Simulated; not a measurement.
# LiBe₂: rattling a relaxed structure

The calculation used DFT PBE, scalar-relativistic, plane waves, PAW. Settings: cutoff 420 eV, Γ-centred mesh 10×10×10 on the computed 6-atom cell, Gaussian smearing of 0.10 eV; no spin polarisation.

The cell below (6 atoms, Fd-3m (No. 227)) is relaxed within its symmetry. It is a trial structure, and others of LiBe₂ can lie lower.

```yaml
crystal:
  lattice:
    - [0.00000, 3.12183, 3.12183]
    - [3.12183, 0.00000, 3.12183]
    - [3.12183, 3.12183, 0.00000]
  atoms:
    - { symbol: Li, position: [0.50000, 0.50000, 0.50000] }
    - { symbol: Li, position: [0.75000, 0.75000, 0.75000] }
    - { symbol: Be, position: [0.12500, 0.12500, 0.12500] }
    - { symbol: Be, position: [0.62500, 0.12500, 0.12500] }
    - { symbol: Be, position: [0.12500, 0.12500, 0.62500] }
    - { symbol: Be, position: [0.12500, 0.62500, 0.12500] }
```

For the test it was strained at random by about 1.5 %, the atoms were moved at random (σ = 0.15 Å), and all was relaxed without symmetry on a coarse k mesh with 0.1 eV smearing.

The k mesh leaves about 4 meV/atom of noise in metals.

Is the structure stable against such a distortion?

It returns to Fd-3m (No. 227), within 1 meV/atom of the start's energy. So it is a local minimum, stable against the distortions that fit this cell and this draw; softer or longer ones aren't excluded.

Cost: 3 runs of about 0.97 core-minutes in all, on Arm Neoverse V2 (shared hosts).